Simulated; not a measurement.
## LuSe, a known structure type with other elements, at an estimated volume

```yaml
crystal:
  lattice:
    - [2.20993, 3.82772, 0.00000]
    - [-2.20993, 3.82772, 0.00000]
    - [0.00000, 0.00000, 7.20911]
  atoms:
    - { symbol: Lu, position: [0.33333, 0.33333, 0.00000] }
    - { symbol: Lu, position: [0.66667, 0.66667, 0.50000] }
    - { symbol: Se, position: [0.33333, 0.33333, 0.38500] }
    - { symbol: Se, position: [0.66667, 0.66667, 0.88500] }
```

Single point with PBE, no spin polarisation. Cutoff 420 eV, PAW datasets, 9×9×5 Γ-centred k mesh, fermi-dirac filling (width 0.1 eV).

(1) What does the stress say?

(2) What do density and ELF say about some of the short contacts?

(3) Metal or insulator?

(4) Is it stable against the elements?

(5) Where is the largest force?

Origin: a known structure type with other elements, at an estimated volume, so it need not be a known compound. Caveats: many states at the Fermi level without spin polarisation, so a magnetic state may lie lower.

## Answers

(1) The pressure is 0.9 GPa (compression positive), so with the atoms held at these fractions the cell would first expand. The principal stresses -0.2, 1.5, 1.5 GPa differ, so its shape would change too.

(2) Lu–Se at 2.68 Å: least valence density 0.36 e/Å³ and ELF 0.26 there. Both are smooth PAW fields, read partly inside the augmentation spheres.

(3) It is a metal, with about 4.4 states/eV a cell as the mean within 0.25 eV of the Fermi level, mostly Lu d (78 %).

(4) -1.06 eV an atom against the elements' usual phases (free molecules for gases, crystals otherwise, with no correction for O₂ or N₂), so it is bound against them; other compounds may still compete. Relaxing would lower it.

(5) The largest is on Se4 (and as large on other atoms): 0.36 eV/Å, components (0.00, 0.00, -0.36). It makes 108° with the line to a nearest neighbour, Lu1 at 2.68 Å.

Run time: the run behind this (4 atoms in its input) took 87 s on one thread (processor not recorded). The program was a development build.
